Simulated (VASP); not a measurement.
A run of VASP 6.6.1 is set up as follows.

File INCAR:

```
SYSTEM = H
PREC = Accurate
ENCUT = 600
EDIFF = 1E-7
ISMEAR = 0
SIGMA = 0.01
LREAL = .False.
LASPH = .True.
NELM = 80
ALGO = Fast
ISIF = 2
LWAVE = .False.
LCHARG = .False.
GGA = PE
IVDW = 12
IBRION = 2
NSW = 30
EDIFFG = -0.005
ISYM = 0
```

The input KPOINTS:

```
Automatic mesh
0
Gamma
  1 1 1
  0 0 0
```

POSCAR

```
H
1.0
   12.0000000000      0.0000000000      0.0000000000
    0.0000000000     12.4000000000      0.0000000000
    0.0000000000      0.0000000000     13.0000000000
H
2
Direct
    0.5000000000      0.5000000000      0.4715000000
    0.5000000000      0.5000000000      0.5285000000
```

Potentials or basis: VASP PAW PBE potentials, release 64 (H).

The run is started by

```console
$ cat potpaw_PBE.64/H/POTCAR > POTCAR
$ mpirun -np 1 vasp_std > vasp.out
```

(1) Estimate the gap between the frontier levels.

(2) What does it give for the dispersion energy per atom?

(3) Estimate the energy gained by relaxing.

Answers

(1) 10.22 eV.

(2) -0.001 eV.

(3) 0.7 meV/atom.

The PBE+D3(BJ) relaxation behind this (2 atoms in its input) needed 5.6 min on one MPI rank of Intel Xeon Platinum 8259CL (Skylake/Cascade Lake). The host was shared with other jobs, which can slow a run.
